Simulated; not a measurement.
**Structures of BPb₃: which is lowest?**

Plane-wave DFT with scalar-relativistic PAW potentials, cutoff 420 eV, Γ-centred meshes chosen by cell and gap, Gaussian smearing with energies taken to zero width. Every cell was relaxed (cell and atoms) in a run of its own, within the symmetry of its start. Functional: PBE.

Relaxed structures (starts from databases or built by putting these elements on another compound's sites):
A. Pm-3m, 4 atoms in the computed cell, a = 5.136 Å; sites (symmetry × multiplicity) B m-3m × 1, Pb 4/mm.m × 3; start: built
B. I4/mmm, 4 atoms in the computed cell, a = 4.720 Å, c = 9.537 Å; sites (symmetry × multiplicity) B 4/mmm × 2, Pb -4m2 × 4 + 4/mmm × 2; start: built

Task: Rank them by energy. Could pressure change the order?

Result:
```csv
structure,group,E − E(lowest) (meV/atom),V (Å³/atom),gap on mesh (eV)
A,Pm-3m,0.0,33.88,0.00
B,I4/mmm,71,26.56,0.00
```

A is lowest, 71 meV/atom under B. B is denser by 7.32 Å³/atom, so pressure favours it: ΔE/ΔV, with ΔE in eV and 1 eV/Å³ = 160.2 GPa, gives about 1.6 GPa for equal enthalpy if both cells were rigid, a rough figure since the two compress differently. Other structures may lie lower than all of these, and vibrations aren't counted.

Spin-orbit coupling is left out, which matters for the bands of heavy elements. For Tl, Pb and Bi spin-orbit coupling shifts energies too.

Of two timed runs behind this (PBE cell relaxation; inputs of 4 atoms), the shorter took 28 s of wall time and the longer 75 s, on one thread of Arm Neoverse V1 or Arm Neoverse V2. Launch command: `dft run input.yaml --threads 1 --pin off --max-ram 2560MiB --backend cpu --events-out ev --progress --plain --runs-dir out`. The hosts were shared, so the times are rough. The program was a development build.
